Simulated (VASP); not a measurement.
# KCl: molecular dynamics with a monitored distance, by stops when the distance exceeds

KCl, Fm-3m (no. 225), 8 atoms in the cell. PBE, molecular dynamics; PAW potentials K_pv, Cl (PBE set).

| Stops when the distance exceeds (Å) | Largest distance met (Å) | Steps run | Mean temperature (K) | Time (s) |
|---|---|---|---|---|
| 3.335 | 3.150 | 80 | 435 | 142 |
| 5.034 | 3.150 | 80 | 435 | 139 |

Limits: 160 fs of 8 atoms are too short for converged averages; the distance is that to the nearest periodic copy, which so small a cell caps.

## Input of the first row

INCAR:
```
SYSTEM = KCl
  GGA = PE
  PREC = Normal
  ENCUT = 260
  EDIFF = 1E-5
  NELMIN = 4
  NELM = 60
  ALGO = Normal
  LREAL = Auto
  LASPH = .True.
  ISMEAR = 0
  SIGMA = 0.05
  ISYM = 0
  LWAVE = .False.
  LCHARG = .False.
  IBRION = 0
  NSW = 80
  POTIM = 2.0
  TEBEG = 600
  TEEND = 600
  ISIF = 2
  MDALGO = 1
  ANDERSEN_PROB = 0.05
  RANDOM_SEED = 949488 0 0
  VALUE_MAX = 3.335
  VALUE_MIN = 1.573
  KPAR = 2
```

KPOINTS:
```
k-points
0
Monkhorst-Pack
  2 2 2
```

ICONST:
```
R 1 8 7
```

POSCAR:
```
KCl
1.0
    6.2929400000      0.0000000000      0.0000000000
    0.0000000000      6.2929400000      0.0000000000
    0.0000000000      0.0000000000      6.2929400000
K Cl
4 4
Direct
    0.0000000000      0.0000000000      0.0000000000
    0.0000000000      0.5000000000      0.5000000000
    0.5000000000      0.0000000000      0.5000000000
    0.5000000000      0.5000000000      0.0000000000
    0.5000000000      0.0000000000      0.0000000000
    0.5000000000      0.5000000000      0.5000000000
    0.0000000000      0.0000000000      0.5000000000
    0.0000000000      0.5000000000      0.0000000000
```

Commands:
```
cat potpaw_PBE.64/K_pv/POTCAR potpaw_PBE.64/Cl/POTCAR > POTCAR
mpirun -np 2 vasp_std > vasp.out
```

Changes of the last row against the first:
```
- VALUE_MAX = 3.335
+ VALUE_MAX = 5.034
```

VASP 6.6.1 took 142 s on 2 cores (Intel Xeon 6975P-C (Granite Rapids)), a shared host.
